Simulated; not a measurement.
**RuF₃: reading a single point**

```
Ru F
1.0
     0.00000   -2.79454    4.11841
     2.26455   -1.63746   -4.11842
     3.20470    1.63746    4.11842
Ru F
2 6
Cartesian
  0.0000 0.0000 0.0000
  2.7346 -1.3973 2.0592
  4.4801 -1.4388 1.0296
  2.9697 0.5868 2.4010
  3.7238 -1.8225 3.7766
  0.9891 -1.3558 3.0888
  2.4996 -3.3813 1.7174
  1.7455 -0.9721 0.3418
```

Single point with r2SCAN, with U_eff = 3.34 eV on Ru d (all-electron-ortho-atomic projectors), no spin polarisation. Cutoff 500 eV, PAW datasets, 8×8×8 Γ-centred k mesh, gaussian filling (width 0.0332 eV).

Which atom feels the largest force, and which way?

The largest is on F3 (and as large on other atoms): 0.53 eV/Å, components (-0.24, 0.47, 0.00). It makes 66° with the line to a nearest neighbour, Ru1 at 2.03 Å.

Which element gives electrons and which takes them?

Bader charges in e: Ru +1.84, F -0.61. In the mean Ru gives up most and F takes most.

What do density and ELF say about some of the short contacts?

Ru–F at 2.03 Å: least valence density 0.57 e/Å³ and ELF 0.08 there. These are pseudo-fields; inside the PAW spheres they differ from the all-electron ones.

What does the stress say?

The pressure is -6.8 GPa (compression positive), so with the atoms held at these fractions the cell would first shrink.

Metal or insulator?

It is a metal, with about 5.4 states/eV a cell as the mean within 0.25 eV of the Fermi level, mostly Ru d (71 %) and F p (27 %).

Origin: a known structure type with other elements, at an estimated volume, so it need not be a known compound. Caveats: many states at the Fermi level without spin polarisation, so a magnetic state may lie lower; the Fermi level lies in a narrow band between gaps, which spin or distortion may split; a Hubbard term without moments, so a magnetic state may lie lower.

The run behind this (8 atoms in its input) took 2.8 min on one thread (processor not recorded). Launch command: `dft run input.yaml --threads 1 --pin off --max-ram 2560MiB --backend cpu --events-out ev --progress --plain --runs-dir out`. The program was a development build.
